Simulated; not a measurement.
The cell below derives from a database structure.

Input and command of a plane-wave DFT calculation:

```yaml
crystal:
  lattice:
    - [4.1809279095, 0.0577849836, -0.0517056241]
    - [0.1273199227, 4.5887702618, -4.8044291977]
    - [0.0109319598, 9.2922971357, 9.7207539653]
  atoms:
    - { symbol: Ge, position: [0.0186961112, 0.0281374702, 0.4851687184] }
    - { symbol: Ge, position: [0.9754348483, -0.0009498744, 0.9878832639] }
    - { symbol: Ge, position: [0.4526020151, 0.505617676, 0.2512394257] }
    - { symbol: Ge, position: [0.4879781724, 0.4927832136, 0.751716311] }
    - { symbol: Br, position: [-0.0045083398, 0.3000970578, 0.3535502853] }
    - { symbol: Br, position: [0.0031343203, 0.3054168458, 0.858493422] }
    - { symbol: Br, position: [0.0198112272, 0.695106823, 0.1502753219] }
    - { symbol: Br, position: [0.0490235218, 0.679638807, 0.6505392004] }
    - { symbol: Br, position: [0.5343405365, 0.2114054631, 0.1007749204] }
    - { symbol: Br, position: [0.4595406379, 0.2024187407, 0.607378831] }
    - { symbol: Br, position: [0.5020250595, 0.8001582062, 0.3974100333] }
    - { symbol: Br, position: [0.5019218895, 0.7801695711, 0.9055702666] }
basis:
  ecutwfc: 420
kpoints:
  mp_grid: { grid: [4, 2, 1] }
hamiltonian:
  xc: pbe
scf:
  occupations: { method: gaussian, width: 0.1 }
  lower_state_search: "off"
output:
  forces: true
  stress: true
  eigenvalues: true
relax:
  adjacent_minimum: "off"
  f_tol: 0.025
  max_steps: 60
  cell: { stress_tol: 0.25 }
```

```bash
dft run input.yaml --threads 1 --pin off --max-ram 2560MiB --backend cpu --events-out ev --progress --plain --runs-dir out
```

Processor: Intel(R) Xeon(R) 6975P-C (Granite Rapids), 1 thread, on a host shared with other jobs.

**Question.** How long does it run, and how much memory does it take?

**Answer.** About 76 s, peak memory 0.62 GiB. It solves 68 bands at 6 k points (after reduction by symmetry) with about 7907 plane waves (on the last cell), in 75 SCF iterations over 11 ionic steps.
